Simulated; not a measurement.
## GaSe (GaSe-type monolayer) from LDA to hybrids

All numbers come from a plane-wave code. (Calculated; non-magnetic; the phase may be known or hypothetical.)

The cell is a free-standing GaSe-type monolayer of GaSe; cell and atoms were relaxed with r2SCAN. The sheet's in-plane cell has a = 3.769 Å, b = 3.769 Å (γ = 120.0°), and its outermost atoms lie 4.75 Å apart along the normal. Ga is surrounded by 1 Ga at 2.44 Å and 3 Se at 2.46 Å; Se is surrounded by 3 Ga at 2.46 Å.

```cif
data_structure
_symmetry_space_group_name_H-M 'P 1'
_symmetry_Int_Tables_number 1
_cell_length_a 3.7691
_cell_length_b 3.7691
_cell_length_c 32.6337
_cell_angle_alpha 90.000
_cell_angle_beta 90.000
_cell_angle_gamma 120.000
_cell_volume 401.50
loop_
_atom_site_label
_atom_site_type_symbol
_atom_site_fract_x
_atom_site_fract_y
_atom_site_fract_z
_atom_site_occupancy
Ga1 Ga 0.33333 0.66667 0.37443 1
Ga2 Ga 0.33333 0.66667 0.29972 1
Se1 Se 0.66667 0.33333 0.40980 1
Se2 Se 0.66667 0.33333 0.26435 1
```
Two periodic directions, a and b.

Relaxed lattice by functional, symmetry kept:
```
functional   k mesh  a (Å)  thickness (Å)
       PBE  12×12×1  3.814           4.81
    r2SCAN  12×12×1  3.769           4.75
    PBEsol  12×12×1  3.742           4.78
       LDA  12×12×1  3.704           4.73
     HSE06    6×6×1  3.777           4.76
```

Gaps on the r2SCAN cell, each the least over its mesh and the special points:

| level | k mesh | gap (eV) | kind | edges | least direct gap (eV) |
| --- | --- | --- | --- | --- | --- |
| LDA | 12×12×1 | 1.79 | indirect | K–Γ (0.75) → Γ | 1.91 |
| PBE | 12×12×1 | 1.97 | indirect | K–Γ (0.75) → Γ | 2.08 |
| PBE+SOC | 12×12×1 | 1.95 | indirect | K–Γ (0.75) → Γ | 2.03 |
| r2SCAN | 12×12×1 | 2.47 | indirect | K–Γ (0.75) → Γ | 2.56 |
| HSE06 | 6×6×1 | 2.89 | indirect | K–Γ (0.75) → Γ | 2.98 |
| HSE06+SOC | 6×6×1 | 2.86 | indirect | K–Γ (0.75) → Γ | 2.93 |
| PBE0 | 6×6×1 | 3.55 | indirect | K–Γ (0.75) → Γ | 3.65 |

PBE: smearing of 0.02 eV; the others have fixed occupations.
Wave cutoffs: 420 eV, 500 eV (r2SCAN).
Points off the special ones are mesh points or PBE's searched band edges, reused at the other levels. Set aside, since their points miss a band edge that the other levels read or their mesh is too coarse: Hartree-Fock.

HSE06 gives an indirect gap of 2.89 eV, from K–Γ (0.75 of the way from K) to Γ; the least direct gap is 2.98 eV at Γ. Spin-orbit coupling changes the PBE gap by -0.02 eV, to 1.95 eV. Spin-orbit coupling changes the HSE06 gap by -0.02 eV, to 2.86 eV.

r2SCAN covers 55 % of the step from PBE to HSE06. For gaps to 0.1 eV, spin-orbit coupling (up to 0.05 eV here) can be left out. All these functionals give a gap of the same kind, indirect.

Only the levels marked +SOC include spin-orbit coupling.

The meshes of the hybrids are coarse, so their gaps aren't converged to the digits shown.
